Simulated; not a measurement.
Theory: DFT PBE, scalar-relativistic, plane waves, PAW. All cells share a 420 eV cutoff and Γ-centred k meshes spaced at most about 0.3 Å⁻¹ (about 0.25 or finer for metals, 2π included). No spin polarisation.

These are static total energies at zero pressure.

Two forms of Cs₃H were relaxed alike.

1.

```yaml
crystal:
  lattice:
    - [0.00000, 5.36305, 5.36305]
    - [5.36305, 0.00000, 5.36305]
    - [5.36305, 5.36305, 0.00000]
  atoms:
    - { symbol: Cs, position: [0.50000, 0.50000, 0.50000] }
    - { symbol: Cs, position: [0.25000, 0.25000, 0.25000] }
    - { symbol: Cs, position: [0.75000, 0.75000, 0.75000] }
    - { symbol: H, position: [0.00000, 0.00000, 0.00000] }
```

2.

```yaml
crystal:
  lattice:
    - [8.46264, 0.00000, 0.00000]
    - [0.00000, 8.46264, 0.00000]
    - [0.00000, 0.00000, 8.46264]
  atoms:
    - { symbol: Cs, position: [0.25000, 0.00000, 0.50000] }
    - { symbol: Cs, position: [0.50000, 0.75000, 0.00000] }
    - { symbol: Cs, position: [0.75000, 0.00000, 0.50000] }
    - { symbol: Cs, position: [0.50000, 0.25000, 0.00000] }
    - { symbol: Cs, position: [0.00000, 0.50000, 0.75000] }
    - { symbol: Cs, position: [0.00000, 0.50000, 0.25000] }
    - { symbol: H, position: [0.00000, 0.00000, 0.00000] }
    - { symbol: H, position: [0.50000, 0.50000, 0.50000] }
```

Question: Which form is favoured at zero pressure, and by what margin per atom?

Answer: Cell 2 is lower, by 16 meV/atom. Cell 1 has the BiF3 (D0_3) type, space group Fm-3m (No. 225), 77.1 Å³/atom and no gap on its mesh; cell 2 has the A15 type, space group Pm-3n (No. 223), 75.8 Å³/atom and no gap. Counting Cs atoms around H (those within 1.25 times the shortest such distance or 1.15 times the sum of covalent radii; a plus sign parts nearer from farther groups; the shortest distance is added where it is long for a bond), cell 1 has H 8+6 from 4.6 Å and cell 2 has H 12 from 4.7 Å. Even the lower one lies +0.35 eV/atom against the reference forms of the elements (uncorrected), so neither is stable at this level. In cell 1, Cs on a site of symmetry m-3m has 8 Cs at 4.64 Å and 6 H at 5.36 Å; Cs on a site of symmetry -43m is surrounded by 4 Cs at 4.64 Å, 4 H at 4.64 Å and 6 Cs at 5.36 Å; around H lie 8 Cs at 4.64 Å and 6 Cs at 5.36 Å (long contacts). In cell 2, Cs is surrounded by 2 Cs at 4.23 Å, 4 H at 4.73 Å and 8 Cs at 5.18 Å; around H lie 12 Cs at 4.73 Å (long contacts). Both come from invented guesses. The lowest form computed isn't among them: it has space group Pmmm (No. 47), 76.5 Å³/atom and lies 0.31 eV/atom below the best shown.

For metals, differences of a few meV/atom aren't resolved. With hydrogen, zero-point motion can shift such differences by 10 meV/atom or more. Cells relaxed within their symmetry can be saddle points. Some structure types and database cells were kept out of the candidates from the start, so a known form may be missing.
